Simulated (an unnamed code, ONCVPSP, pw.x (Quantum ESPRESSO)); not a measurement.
germanium (Ge): does the ONCV potential hold in the solid?

Ge (Z = 32), optimised norm-conserving Vanderbilt (ONCV), made with ONCVPSP 4.0.1.1 (patched build) (PBE, scalar-relativistic). Core [Ar] 3d10, reference 4s2 4p1.5 (charge +0.5). Waves: 4s: rc 1.70 bohr, ncon 5, nbas 9, qcut 3.8 1/bohr, 1 projector; 4p: rc 1.70 bohr, ncon 4, nbas 8, qcut 5.5 1/bohr, 2 projectors, debl 2.3 Ha. Local part: polynomial inside 1.25 bohr (lpopt 5, dvloc0 0 Ha). Core correction: Teter function fitted to the true core (icmod 2), fcfact 0.5.

Atomic tests: cutoffs needed: 13 Ha and 50 Ha (the cutoffs (Ha) at which the residual kinetic energy of the hardest occupied pseudo-wave falls to 1 and 0.1 mHa per electron) The cutoffs count occupied waves only; projector 2 of the p channel, the hardest unoccupied one, needs 43 Ha at the loose tolerance.; ghost test: ghosts flagged at negative energy: s at -9.6 eV; no localised positive-energy state flagged; a true bound ghost makes a file unfit for plane-wave use; largest excitation error: +34 meV (all-electron minus pseudo) for 4s2 4p0, out of 4 test configurations.

Crystal test: diamond Ge in pw.x 7.5, no spin, 8³ k-points, Fermi–Dirac smearing 0.01 Ry, cutoffs 120/480 Ry. The reference is all-electron LAPW (unnamed code) with the same functional, mesh and smearing; V0 and B0 come from Birch–Murnaghan fits to the pressures at five volumes. Errors are pseudo minus all-electron; Δ is the rms difference of the E(V) curves that follow from these fits, minima aligned, over ±6 % about the mean V0. Mesh and smearing are coarse, so the numbers serve the comparison and aren't converged zero-temperature values; the lattice is a test structure that the element need not adopt.

| V (Å³/atom) | P all-electron (GPa) | P pseudo (GPa) |
| --- | --- | --- |
| 22.753 | 3.34 | -8.40 |
| 23.352 | 1.55 | -9.37 |
| 23.951 | 0.00 | -10.16 |
| 24.550 | -1.34 | -10.82 |
| 25.149 | -2.50 | -11.34 |

All-electron: a0 = 5.765 Å (V0 = 23.95 Å³/atom), B0 = 57.6 GPa.

Pseudopotential: mean pressure error (GPa): -10.23. The pressure does not cross zero within the volumes sampled, so no fit is given. This is a poor potential for the solid. Note: ghosts flagged at negative energy: s at -9.6 eV; no localised positive-energy state flagged. A true bound ghost makes a file unfit for plane-wave use.

Q: At the middle volume, how do free energy and pressure move when the wave cutoff is lowered (ecutrho kept at four times it)?

A:

```
cutoff (Ry)  shift of F (meV/atom)  shift of P (GPa)
         54                  +11.9             -0.11
         72                   +4.1             -0.01
         96                   +2.8             +0.04
```

Input at the middle volume:

```
&control
  calculation='scf', prefix='x', pseudo_dir='./', outdir='./tmp', tstress=.true., disk_io='low'
/
&system
  ibrav=0, nat=2, ntyp=1, ecutwfc=120, ecutrho=480, nbnd=11,
  occupations='smearing', smearing='fd', degauss=0.01
/
&electrons
  conv_thr=1e-09, mixing_beta=0.4, electron_maxstep=70
/
ATOMIC_SPECIES
Ge 1.0 Ge.UPF
CELL_PARAMETERS angstrom
  0.00000000 2.88253474 2.88253474
  2.88253474 0.00000000 2.88253474
  2.88253474 2.88253474 0.00000000
ATOMIC_POSITIONS crystal
Ge 0.0000 0.0000 0.0000
Ge 0.2500 0.2500 0.2500
K_POINTS automatic
8 8 8 0 0 0
```

```bash
pw.x < Ge.scf.in > Ge.scf.out
```

Lines of the output:

```
Message from routine setup:
     using ibrav=0 with symmetry is DISCOURAGED, use correct ibrav instead
     lattice parameter (alat)  =       7.7035  a.u.
     unit-cell volume          =     323.2587 (a.u.)^3
     number of electrons       =         8.00
     number of Kohn-Sham states=           11
     kinetic-energy cutoff     =     120.0000  Ry
     charge density cutoff     =     480.0000  Ry
     scf convergence threshold =      1.0E-09
     Exchange-correlation= PBE
     number of k points=    29  Fermi-Dirac smearing, width (Ry)=  0.0100
     iteration #  1     ecut=   120.00 Ry     beta= 0.40
     total energy              =     -22.14999629 Ry
     estimated scf accuracy    <       0.03576085 Ry
     iteration #  2     ecut=   120.00 Ry     beta= 0.40
     total energy              =     -22.15031647 Ry
     estimated scf accuracy    <       0.01085079 Ry
     iteration #  3     ecut=   120.00 Ry     beta= 0.40
     total energy              =     -22.15013453 Ry
     estimated scf accuracy    <       0.00249012 Ry
     iteration #  4     ecut=   120.00 Ry     beta= 0.40
     total energy              =     -22.15029596 Ry
     estimated scf accuracy    <       0.00521091 Ry
     iteration #  5     ecut=   120.00 Ry     beta= 0.40
     total energy              =     -22.15091421 Ry
     estimated scf accuracy    <       0.00002986 Ry
     iteration #  6     ecut=   120.00 Ry     beta= 0.40
     c_bands:  1 eigenvalues not converged
     total energy              =     -22.15092278 Ry
     estimated scf accuracy    <       0.00000074 Ry
     iteration #  7     ecut=   120.00 Ry     beta= 0.40
     total energy              =     -22.15092226 Ry
     estimated scf accuracy    <       0.00000228 Ry
     iteration #  8     ecut=   120.00 Ry     beta= 0.40
     total energy              =     -22.15092273 Ry
     estimated scf accuracy    <       0.00000020 Ry
     iteration #  9     ecut=   120.00 Ry     beta= 0.40
     total energy              =     -22.15092277 Ry
     estimated scf accuracy    <       0.00000001 Ry
     iteration # 10     ecut=   120.00 Ry     beta= 0.40
     the Fermi energy is     4.4387 ev
!    total energy              =     -22.15092277 Ry
     estimated scf accuracy    <          5.9E-10 Ry
     smearing contrib. (-TS)   =      -0.00430419 Ry
     The total energy is F=E-TS. E is the sum of the following terms:
     one-electron contribution =       4.02199824 Ry
     hartree contribution      =       1.25165998 Ry
     xc contribution           =     -11.59769829 Ry
     ewald contribution        =     -15.82257851 Ry
     convergence has been achieved in  10 iterations
          total   stress  (Ry/bohr**3)                   (kbar)     P=     -101.63
```

The run at the middle volume (29 k-points, 10 iterations) took about 20 s on one core of a shared host (AMD EPYC 9R45 96-Core Processor, 96 threads, 376 GiB, load 71).
